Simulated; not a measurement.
System: LiF (rock salt type), 2 atoms in the cell.

```
CELL_PARAMETERS angstrom
0.00000 2.03500 2.03500
2.03500 0.00000 2.03500
2.03500 2.03500 0.00000
ATOMIC_POSITIONS crystal
Li 0.00000 0.00000 0.00000
F 0.50000 0.50000 0.50000
```

Code and potentials: all-electron LAPW. Settings: k-mesh 6×6×6 Γ-centred; Fermi–Dirac smearing of 0.02 eV; no spin polarisation.

Plain PBE gives:

```yaml
Pressure: -0.18 GPa
Gap_on_the_mesh: 8.80 eV
```

Task: What changes under r²SCAN?

Result: The pressure goes down by 3.91 GPa to -4.09 GPa; the gap rises by 0.977 eV to 9.774 eV.

Semilocal functionals give gaps that mostly lie well below measured ones.
